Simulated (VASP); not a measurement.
Input of a VASP 6.6.1 run:

The input INCAR:

```
SYSTEM = H4C
  PREC = Accurate
  ENCUT = 520
  EDIFF = 1E-6
  ISMEAR = 0
  SIGMA = 0.01
  LREAL = .FALSE.
  LASPH = .TRUE.
  NELM = 60
  ALGO = Fast
  ISIF = 2
  LWAVE = .FALSE.
  LCHARG = .FALSE.
  GGA = CA
  NBANDS = 12
```

Contents of KPOINTS:

```
regular mesh
0
G
  1 1 1
  0 0 0
```

Contents of POSCAR:

```
H4C
1.0
   12.0000000000      0.0000000000      0.0000000000
    0.0000000000     12.5000000000      0.0000000000
    0.0000000000      0.0000000000     13.0000000000
C H
1 4
Direct
    0.4784910230      0.5000000000      0.4719235551
    0.4784937233      0.5000000000      0.5562672781
    0.5646386048      0.5000000000      0.4438089837
    0.4354199004      0.5716224765      0.4438077838
    0.4354199004      0.4283775235      0.4438077838
```

Potentials or basis: VASP PAW LDA potentials, release 64 (C, H).

The run is started by

```console
$ cat potpaw_LDA.64/C/POTCAR potpaw_LDA.64/H/POTCAR > POTCAR
$ mpirun -np 1 vasp_gam > vasp.out
```

(1) Predict the gap between the frontier levels.

(2) Predict the largest force.

Results:

(1) 8.95 eV.

(2) 0.049 eV/Å.

The LDA single point behind this (5 atoms in its input) took 2.2 min on one MPI rank of Intel Xeon Platinum 8488C (Sapphire Rapids). The host was shared, so the time is rough.
